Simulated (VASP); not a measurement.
A run of VASP 6.6.1:

INCAR

```
PREC     = Accurate       # precision mode
ENCUT    = 520            # plane-wave cutoff, eV
EDIFF    = 1E-6           # SCF threshold, eV
ISMEAR   = 0              # smearing method
SIGMA    = 0.05           # smearing width, eV
LREAL    = False          # projectors in reciprocal space
LASPH    = True           # aspherical terms in the spheres
NELM     = 100            # most SCF steps
ALGO     = Normal         # electronic algorithm
ISIF     = 2              # what is computed and relaxed
LWAVE    = False          # write WAVECAR
LCHARG   = False          # write CHGCAR
LDIPOL   = True         
IDIPOL   = 3            
DIPOL    = 0.5 0.5 0.318
GGA      = PE             # functional
IVDW     = 12             # dispersion correction
NBANDS   = 16             # bands
ISYM     = 0
```

The input KPOINTS:

```
Automatic mesh
0
Gamma
  9 9 1
  0.5 0.5 0
```

The input POSCAR:

```
MgO
1.0
    3.2945171183      0.0000000000      0.0000000000
   -1.6472585592      2.8531355176      0.0000000000
    0.0000000000      0.0000000000     17.5000000000
Mg O
2 2
Direct
    0.3333333333      0.6666666667      0.2571428571
    0.6666666667      1.3333333333      0.3790216635
    0.6666666667      0.3333333333      0.2531608149
    0.3333333333      1.6666666667      0.3830090894
```

Potentials or basis: VASP PAW PBE potentials, release 64 (Mg, O).

Launch:

```bash
$ cat potpaw_PBE.64/Mg/POTCAR potpaw_PBE.64/O/POTCAR > POTCAR
$ mpirun -np 1 vasp_std > vasp.out
```

Hardware: 1 thread of Intel(R) Xeon(R) Platinum 8559C (Emerald Rapids), on a shared host.

**Question.** Estimate the wall time of this run.

**Answer.** Run time: 4.9 min on 1 thread of Intel(R) Xeon(R) Platinum 8559C (Emerald Rapids), on a shared host, peak memory 0.52 GiB. Counts: scf iterations 21, k points 123.
